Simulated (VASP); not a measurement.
# TiPt5 (P4/mmm) in VASP: notebook

One crystal, TiPt5, is run at these levels: PBE; tasks: single point.

All numbers are computed with VASP 6.6.1; they aren't measurements. Logs are shortened: lines on timing, memory, paths and dates and some standing lists are left out, and cuts for length are marked.

## 1. The cell of the first run

Symmetry: P4/mmm, No. 123, tetragonal system. Conventional cell: a = 5.102 Å, b = 5.102 Å, c = 3.641 Å, α = 90.00°, β = 90.00°, γ = 90.00°. Ti (site symmetry 4/mmm) is surrounded by 2 Pt at 1.82 Å. Pt (site symmetry m2m) is surrounded by 2 Pt at 1.80 Å. Pt (site symmetry 4/mmm) is surrounded by 2 Ti at 1.82 Å.

The cell was built by a generator and needn't be a form met in nature.

## 2. Single point, PBE (random cell by space group and Wyckoff sites (P4/mmm, No. 123))

Input file INCAR:

```
SYSTEM = TiPt5
PREC = Accurate
ENCUT = 520
EDIFF = 1E-6
ISMEAR = 0
SIGMA = 0.1
LREAL = .FALSE.
LASPH = .TRUE.
NELM = 100
ALGO = Normal
ISIF = 2
LWAVE = .FALSE.
LCHARG = .FALSE.
GGA = PE
NBANDS = 40
```

Input file KPOINTS:

```
Automatic mesh
0
G
  4 4 6
  0 0 0
```

Input file POSCAR:

```
TiPt5
1.0
    5.1017518000      0.0000000000      0.0000000000
    0.0000000000      5.1017518000      0.0000000000
    0.0000000000      0.0000000000      3.6411117900
Ti Pt
1 5
Direct
    0.0000000000      0.0000000000      0.0000000000
    0.2505486500      0.5000000000      0.5000000000
    0.7494513500      0.5000000000      0.5000000000
    0.5000000000      0.2505486500      0.5000000000
    0.5000000000      0.7494513500      0.5000000000
    0.0000000000      0.0000000000      0.5000000000
```

Potentials or basis: VASP PAW PBE potentials, release 64 (Ti_sv, Pt).

On the command line:

```sh
$ cat potpaw_PBE.64/Ti_sv/POTCAR potpaw_PBE.64/Pt/POTCAR > POTCAR
$ mpirun -np 1 vasp_std > vasp.out
```

OUTCAR:

```text
SYSTEM = TiPt5
   PREC = Accurate
   ENCUT = 520
   EDIFF = 1E-6
   ISMEAR = 0
   LREAL = .FALSE.
   LASPH = .TRUE.
   NELM = 100
   ISIF = 2
   GGA = PE

 ion  position               nearest neighbor table
   1  0.000  0.000  0.000-   6 1.82   6 1.82
   2  0.251  0.500  0.500-   4 1.80   5 1.80   3 2.55   3 2.56   6 2.85   6 2.85
   3  0.749  0.500  0.500-   4 1.80   5 1.80   2 2.55   2 2.56   6 2.85   6 2.85
   4  0.500  0.251  0.500-   2 1.80   3 1.80   5 2.55   5 2.56   6 2.85   6 2.85
   5  0.500  0.749  0.500-   2 1.80   3 1.80   4 2.55   4 2.56   6 2.85   6 2.85
   6  0.000  0.000  0.500-   1 1.82   1 1.82   3 2.85   4 2.85   5 2.85   2 2.85   2 2.85   3 2.85
                             4 2.85   5 2.85

  LATTYP: Found a simple tetragonal cell.
 ALAT       =     5.1017518000
 C/A-ratio  =     0.7136983399

  Lattice vectors:

 A1 = (   5.1017518000,   0.0000000000,   0.0000000000)
 A2 = (   0.0000000000,   5.1017518000,   0.0000000000)
 A3 = (   0.0000000000,   0.0000000000,   3.6411117900)

Analysis of symmetry for initial positions (statically):
=====================================================================
 Subroutine PRICEL returns:
 Original cell was already a primitive cell.

 Routine SETGRP: Setting up the symmetry group for a
 simple tetragonal supercell.

 Subroutine GETGRP returns: Found 16 space group operations
 (whereof 16 operations were pure point group operations)
 out of a pool of 16 trial point group operations.

The static configuration has the point symmetry D_4h.

Analysis of symmetry for dynamics (positions and initial velocities):
=====================================================================
 Subroutine PRICEL returns:
 Original cell was already a primitive cell.

 Routine SETGRP: Setting up the symmetry group for a
 simple tetragonal supercell.

 Subroutine GETGRP returns: Found 16 space group operations
 (whereof 16 operations were pure point group operations)
 out of a pool of 16 trial point group operations.

The dynamic configuration has the point symmetry D_4h.

 Subroutine INISYM returns: Found 16 space group operations
 (whereof 16 operations are pure point group operations),
 and found     1 'primitive' translations

----------------------------------------------------------------------------------------

                                     Primitive cell

  volume of cell :      94.7704

  direct lattice vectors                    reciprocal lattice vectors
     5.101751800  0.000000000  0.000000000     0.196011103  0.000000000  0.000000000
     0.000000000  5.101751800  0.000000000     0.000000000  0.196011103  0.000000000
     0.000000000  0.000000000  3.641111790     0.000000000  0.000000000  0.274641389

  length of vectors
     5.101751800  5.101751800  3.641111790     0.196011103  0.196011103  0.274641389

  position of ions in fractional coordinates (direct lattice)
     0.000000000  0.000000000  0.000000000
     0.250548650  0.500000000  0.500000000
     0.749451350  0.500000000  0.500000000
     0.500000000  0.250548650  0.500000000
     0.500000000  0.749451350  0.500000000
     0.000000000  0.000000000  0.500000000

  ion indices of the primitive-cell ions
   primitive index   ion index
                 1           1
                 2           2
                 3           3
                 4           4
                 5           5
                 6           6

----------------------------------------------------------------------------------------

 KPOINTS: Automatic mesh

Automatic generation of k-mesh.
 Grid dimensions read from file:
 generate k-points for:    4    4    6

 Generating k-lattice:

  Cartesian coordinates                     Fractional coordinates (reciprocal lattice)
     0.049002776  0.000000000  0.000000000     0.250000000  0.000000000  0.000000000
     0.000000000  0.049002776  0.000000000     0.000000000  0.250000000  0.000000000
     0.000000000  0.000000000  0.045773565     0.000000000  0.000000000  0.166666667

  Length of vectors
     0.049002776  0.049002776  0.045773565

  Shift w.r.t. Gamma in fractional coordinates (k-lattice)
     0.000000000  0.000000000  0.000000000

 Subroutine IBZKPT returns following result:
 ===========================================

 Found     24 irreducible k-points:

 Following reciprocal coordinates:
            Coordinates               Weight
  0.000000  0.000000  0.000000      1.000000
  0.250000  0.000000  0.000000      4.000000
  0.500000  0.000000  0.000000      2.000000
  0.250000  0.250000  0.000000      4.000000
  0.500000  0.250000  0.000000      4.000000
  0.500000  0.500000  0.000000      1.000000
[... 16 lines left out ...]
  0.500000  0.250000  0.500000      4.000000
  0.500000  0.500000  0.500000      1.000000
   k-points           NKPTS =     24   k-points in BZ     NKDIM =     24   number of bands    NBANDS=     40
   number of dos      NEDOS =    301   number of ions     NIONS =      6
   total plane-waves  NPLWV =  44800
   dimension x,y,z NGX =    40 NGY =   40 NGZ =   28
   dimension x,y,z NGXF=    80 NGYF=   80 NGZF=   56
   ions per type =               1   5
   NGX,Y,Z   is equivalent  to a cutoff of  13.03, 13.03, 12.78 a.u.
   NGXF,Y,Z  is equivalent  to a cutoff of  26.07, 26.07, 25.57 a.u.
 SYSTEM =  TiPt5
   PREC   = accura    normal or accurate (medium, high low for compatibility)
   ISTART =      0    job   : 0-new  1-cont  2-samecut
   ICHARG =      2    charge: 1-file 2-atom 10-const
   ISPIN  =      1    spin polarized calculation?
   LNONCOLLINEAR =      F non collinear calculations
   LSORBIT =      F    spin-orbit coupling
   LASPH  =      T    aspherical Exc in radial PAW
   ENCUT  =  520.0 eV  38.22 Ry    6.18 a.u.   9.49  9.49  6.77*2*pi/ulx,y,z
   NELM   =    100;   NELMIN=  2; NELMDL= -5     # of ELM steps
   EDIFF  = 0.1E-05   stopping-criterion for ELM
   LREAL  =      F    real-space projection
   EDIFFG = 0.1E-04   stopping-criterion for IOM
   NSW    =      0    number of steps for IOM
   IBRION =     -1    ionic relax: 0-MD 1-quasi-New 2-CG
   NFREE  =      0    steps in history (QN), initial steepest desc. (CG)
   ISIF   =      2    stress and relaxation
   ISYM   =      2    0-nonsym 1-usesym 2-fastsym
   POTIM  = 0.5000    time-step for ionic-motion
   TEBEG  =    0.0;   TEEND  =   0.0 temperature during run
   PSTRESS=    0.0 pullay stress
   NELECT =      62.0000    total number of electrons
   NUPDOWN=      -1.0000    fix difference up-down
   EMIN   =  10.00;   EMAX   =-10.00  energy-range for DOS
   EFERMI =   0.00;   METHOD = LEGACY
   ISMEAR =     0;   SIGMA  =   0.10  broadening in eV -4-tet -1-fermi 0-gaus
   EFERMI_NEDOS =   21; number of points for ismear=-14 and -15
   IALGO  =     38    algorithm
   IMIX   =      4    mixing-type and parameters
     AMIX     =   0.40;   BMIX     =  1.00
     AMIX_MAG =   1.60;   BMIX_MAG =  1.00
  volume/ion in A,a.u.               =      15.80       106.59
  Fermi-wavevector in a.u.,A,eV,Ry     =   1.421176  2.685633 27.480244  2.019741
  Thomas-Fermi vector in A             =   2.542013
   LORBIT       =      0    0 simple, 1 ext, 2 COOP (PROOUT), +10 PAW based schemes
   GGA     = PE    functional components
   LHFCALC =     F    Hartree Fock is set to
   AEXX    =    0.0000 exact exchange contribution
   IVDW    =     0    specifies the selected vdW correction
   LEPSILON=     F    determine dielectric tensor
   LRPA    =     F    only Hartree local field effects (RPA)
 non-spin polarized calculation
 Gauss-broadening in eV      SIGMA  =   0.10
  energy-cutoff  :      520.00
  volume of cell :       94.77
 maximum number of plane-waves:      2590
 NGX is ok and might be reduce to    40
   NGX = 19   NGY = 19   NGZ = 13

 number of electron      61.9999994 magnetization

 Free energy of the ion-electron system (eV)
  ---------------------------------------------------
  ext. energy  EPLUGINS =         0.00000000
  ---------------------------------------------------
  free energy    TOTEN  =         9.64164933 eV

  energy without entropy =        9.66608305  energy(sigma->0) =        9.65386619

 E-fermi :  11.7110     XC(G=0): -12.4046

 val. band max:       11.7000292223   @ k =   0.5000   0.0000   0.1667
 cond. band min:      11.7249776761   @ k =   0.2500   0.2500   0.0000
 fundamental gap:      0.0249484539
 Fermi energy:        11.7109702681

 k-point     1 :       0.0000    0.0000    0.0000
  band No.  band energies     occupation
      1     -46.3554      2.00000
      2     -22.8225      2.00000
      3     -22.2562      2.00000
      4     -22.2562      2.00000
      5      -3.5448      2.00000
      6      -0.1500      2.00000
[... 32 lines left out ...]
     39      17.0144      0.00000
     40      17.0901      0.00000

 k-point     2 :       0.2500    0.0000    0.0000
  band No.  band energies     occupation
      1     -46.3554      2.00000
      2     -22.8225      2.00000
      3     -22.2566      2.00000
      4     -22.2562      2.00000
      5      -3.3102      2.00000
      6      -0.4021      2.00000
[... 32 lines left out ...]
     39      16.7738      0.00000
     40      17.0170      0.00000

 k-point     3 :       0.5000    0.0000    0.0000
  band No.  band energies     occupation
      1     -46.3554      2.00000
      2     -22.8225      2.00000
      3     -22.2569      2.00000
      4     -22.2562      2.00000
      5      -3.0435      2.00000
      6      -0.5951      2.00000
[... 32 lines left out ...]
     39      16.9827      0.00000
     40      17.0145      0.00000

 k-point     4 :       0.2500    0.2500    0.0000
  band No.  band energies     occupation
      1     -46.3554      2.00000
      2     -22.8225      2.00000
      3     -22.2565      2.00000
      4     -22.2565      2.00000
      5      -3.0913      2.00000
      6      -0.7939      2.00000
[... 32 lines left out ...]
     39      17.0127      0.00000
     40      17.0551      0.00000
[... 772 lines left out ...]
     39      14.7065      0.00000
     40      15.2000      0.00000

 k-point    23 :       0.5000    0.2500    0.5000
  band No.  band energies     occupation
      1     -45.8832      2.00000
      2     -24.4845      2.00000
      3     -22.3677      2.00000
      4     -22.3676      2.00000
      5      -2.8238      2.00000
      6      -1.0214      2.00000
[... 32 lines left out ...]
     39      13.9324      0.00000
     40      14.6407      0.00000

 k-point    24 :       0.5000    0.5000    0.5000
  band No.  band energies     occupation
      1     -45.8832      2.00000
      2     -24.4845      2.00000
      3     -22.3677      2.00000
      4     -22.3677      2.00000
      5      -2.6185      2.00000
      6      -1.3384      2.00000
[... 32 lines left out ...]
     39      13.7859      0.00000
     40      14.5989      0.00000

------------------------ aborting loop because EDIFF is reached ----------------------------------------

  FORCE on cell =-STRESS in cart. coord.  units (eV):
  Direction    XX          YY          ZZ          XY          YZ          ZX
  --------------------------------------------------------------------------------------
  -------------------------------------------------------------------------------------
  Total      156.4977159    156.4977159     78.8753592      0.0000000      0.0000000      0.0000000
  in kB     2645.7324268   2645.7324268   1333.4577718      0.0000000      0.0000000      0.0000000
  external PRESSURE =    2208.3075418 kB  Pullay stress =       0.0000000 kB

 VOLUME and BASIS-vectors are now :
 -----------------------------------------------------------------------------
  energy-cutoff  :      520.00
  volume of cell :       94.77
      direct lattice vectors                 reciprocal lattice vectors
     5.101751800  0.000000000  0.000000000     0.196011103  0.000000000  0.000000000
     0.000000000  5.101751800  0.000000000     0.000000000  0.196011103  0.000000000
     0.000000000  0.000000000  3.641111790     0.000000000  0.000000000  0.274641389

 POSITION                                       TOTAL-FORCE (eV/Angst)
 -----------------------------------------------------------------------------------
      0.00000      0.00000      0.00000         0.000000      0.000000      0.000000
      1.27824      2.55088      1.82056       -53.261983      0.000000      0.000000
      3.82351      2.55088      1.82056        53.261983     -0.000000     -0.000000
      2.55088      1.27824      1.82056         0.000000    -53.261983     -0.000000
      2.55088      3.82351      1.82056         0.000000     53.261983      0.000000
      0.00000      0.00000      1.82056         0.000000      0.000000      0.000000
 -----------------------------------------------------------------------------------
    total drift:                               -0.000000     -0.000000      0.000000

  FREE ENERGIE OF THE ION-ELECTRON SYSTEM (eV)
  ---------------------------------------------------
  free  energy   TOTEN  =         9.6416493331 eV

  energy  without entropy=        9.6660830507  energy(sigma->0) =        9.65386619
```

Wall time 61 s (1 thread of Intel Xeon 6975P-C (Granite Rapids), shared host); peak memory 0.24 GiB.

What came out:

```yaml
Free_energy: 9.6416 eV
Pressure: 220.8 GPa
Largest_force: 53.262 eV/Å
Band_gap_on_the_k_mesh: none (metal or under the smearing width)
```

Forces in eV/Å, atoms in the order of the input:
```
Ti    0.000   0.000   0.000
Pt  -53.262   0.000   0.000
Pt   53.262   0.000   0.000
Pt    0.000 -53.262   0.000
Pt    0.000  53.262   0.000
Pt    0.000   0.000   0.000
```

Stress tensor (GPa, compression positive):
```
264.57   0.00   0.00
  0.00 264.57   0.00
  0.00   0.00 133.35
```

Levels at points of the mesh, in eV from the Fermi level:
| k point | band 29 | band 30 | band 31 | band 32 | band 33 | band 34 |
| --- | --- | --- | --- | --- | --- | --- |
| (0.00, 0.00, 0.00) | -1.47 | -0.31 | -0.31 | 0.25 | 0.79 | 1.19 |
| (0.50, 0.00, 0.00) | -1.13 | -0.97 | 0.02 | 0.94 | 1.03 | 1.97 |
| (0.50, 0.50, 0.00) | -1.89 | -0.28 | 0.34 | 0.55 | 1.08 | 1.09 |
| (0.00, 0.00, 0.50) | -1.84 | -1.84 | -1.11 | 0.14 | 0.17 | 0.58 |
| (0.50, 0.00, 0.50) | -1.28 | -1.10 | -0.16 | -0.15 | -0.08 | 0.08 |
| (0.50, 0.50, 0.50) | -1.19 | -0.93 | -0.39 | -0.33 | 0.13 | 0.19 |

Caveat: the pressure on the cell as given is tens of GPa; forces of over 1 eV/Å show positions far from the minimum, so gaps and moduli don't describe the material at rest.

(Part 1 of 2 ends here.)
